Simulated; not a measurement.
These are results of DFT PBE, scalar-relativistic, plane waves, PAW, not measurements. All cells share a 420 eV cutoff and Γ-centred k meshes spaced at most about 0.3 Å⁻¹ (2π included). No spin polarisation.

These are static total energies at zero pressure.

Two forms of SrCl2 were relaxed alike.

A.

```
CELL_PARAMETERS angstrom
-2.84659 2.84659 7.06888
2.84659 -2.84659 7.06888
2.84659 2.84659 -7.06888
ATOMIC_POSITIONS crystal
Sr 0.25000 0.75000 0.50000
Sr 0.50000 0.50000 0.00000
Cl 0.45708 0.95708 0.50000
Cl 0.04292 0.54292 0.50000
Cl 0.70708 0.70708 0.00000
Cl 0.29292 0.29292 0.00000
```

B.

```
CELL_PARAMETERS angstrom
4.47050 0.00000 0.00000
-2.23525 3.87157 0.00000
0.00000 0.00000 12.21704
ATOMIC_POSITIONS crystal
Sr 0.33333 0.66667 0.12002
Sr 0.66667 0.33333 0.62002
Cl 0.66667 0.33333 0.23368
Cl 0.33333 0.66667 0.73368
Cl 0.00000 0.00000 0.50730
Cl 0.00000 0.00000 0.00730
```

Question: Which would you expect to be lower, and how large is the difference?

Answer: A is lower, by 12 meV/atom. A has the anatase type, space group I4_1/amd (No. 141), 38.2 Å³/atom and a gap of 5.45 eV on its mesh; B has space group P6_3mc (No. 186), 35.2 Å³/atom and a gap of 5.24 eV. In A, Sr is surrounded by 6 Cl at 2.91–2.93 Å; Cl has 3 Sr at 2.91–2.93 Å. In B, Sr has 6 Cl at 2.93 Å; Cl on its first site has 3 Sr at 2.93 Å; Cl on its second site has 3 Sr at 2.93 Å. Both come from invented guesses. The lowest form computed isn't among them: it has the fluorite type, space group Fm-3m (No. 225), 29.1 Å³/atom, is reached from a cell as deposited in COD and lies 33 meV/atom below the best shown.

Weakly bound directions are ill-defined at this level, which has no dispersion term (P6_3mc), and this can change margins and order among such cells. Kohn–Sham gaps at this level usually fall short of measured ones. Cells relaxed within their symmetry can be saddle points. Some types were kept out of the candidates beforehand, so the set may lack a known form.
